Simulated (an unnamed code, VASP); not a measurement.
# GeSe in VASP and in the unnamed code

```
Ge Se
1.0
     0.00000    3.17383    3.17383
     3.17383    0.00000    3.17383
     3.17383    3.17383    0.00000
Ge Se
1 1
Cartesian
  0.0000 0.0000 0.0000
  4.7607 4.7607 4.7607
```

Change from the starting cell: ordered vacancies on the anion sites of fluorite (F-43m, No. 216).

Alike in both runs: functional PBE; k mesh 6 × 6 × 6; occupations gaussian, width 0.1 eV; no spin polarisation.

The unnamed code relaxed the structure, and its values are those at the end. VASP's run is a single point on that final structure, the one shown.

|  | VASP | unnamed code |
| --- | --- | --- |
| version | VASP 6.6.1 | unnamed code |
| potentials or method | VASP PAW PBE potentials, release 64 (Ge_d, Se) | scalar-relativistic, plane waves, PAW |
| plane-wave cutoff (eV) | 520 | 420 |
| valence electrons in the cell | 20 | 30 |

VASP gave:

| Property | Result |
| --- | --- |
| gap on the k mesh at the Fermi level (eV) | 0.15 |
| least direct gap on the mesh (eV) | 0.83 |
| pressure (GPa) | 0.1 |

Task: Estimate the unnamed code's values.

Result: gap on the k mesh at the Fermi level (eV): 0.16; least direct gap on the mesh (eV): 0.83; pressure (GPa): 0.0.

The two sets of potentials don't hold the same shells in valence.

A k mesh can miss the band edges.

Time and hardware:

- unnamed code: 14 s of wall time on 1 thread of an Arm Neoverse V1, started by `dft run input.yaml --threads 1 --pin off --max-ram 2048MiB --backend cpu --events-out ev --progress --plain --runs-dir out`.

Each run was timed once on a shared host, so it is rough. The unnamed code's time covers its whole relaxation, of 7 steps. The unnamed code was a development build.
